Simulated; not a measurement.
## Two states of KVF3

```
V F K
1.0
     4.30541    0.00000    0.00000
     0.00000    4.30541    0.00000
     0.00000    0.00000    8.61082
V F K
2 6 2
Direct
  0.00000 0.00000 0.00000
  0.00000 0.00000 0.50000
  0.50000 0.00000 0.00000
  0.50000 0.00000 0.50000
  0.00000 0.50000 0.00000
  0.00000 0.50000 0.50000
  0.00000 0.00000 0.25000
  0.00000 0.00000 0.75000
  0.50000 0.50000 0.25000
  0.50000 0.50000 0.75000
```

Method: PBE; PAW, plane waves to 420 eV, 6×6×3 Γ-centred mesh, fermi-dirac occupations (width 0.0407 eV), atoms fixed.

State A: V1 up, V2 up (collinear spin). State B: V1 up, V2 down (collinear spin).

Which state is lower, and how do they differ?

State B is lower by 2.8 meV an atom at zero smearing.

| state | free energy (meV/atom) | largest moment in a small sphere (μB) | net moment (μB/cell) | gap on mesh (eV) | pressure (GPa) | largest force (eV/Å) |
| --- | --- | --- | --- | --- | --- | --- |
| A | 2.8 | 2.30 | 6.00 | 0.82 | -4.9 | 0.00 |
| B | 0.0 | 2.29 | 0.00 | 0.84 | -5.0 | 0.00 |

Origin: a known structure type with other elements, at an estimated volume, so it need not be a known compound. Caveats: an odd or shifted mesh can miss the band edges, so this level's true gap may be smaller.

Of two timed runs behind this (inputs of 10 atoms), the shorter took 34 s of wall time and the longer 37 s, on 2 threads (processor not recorded). The program was a development build.
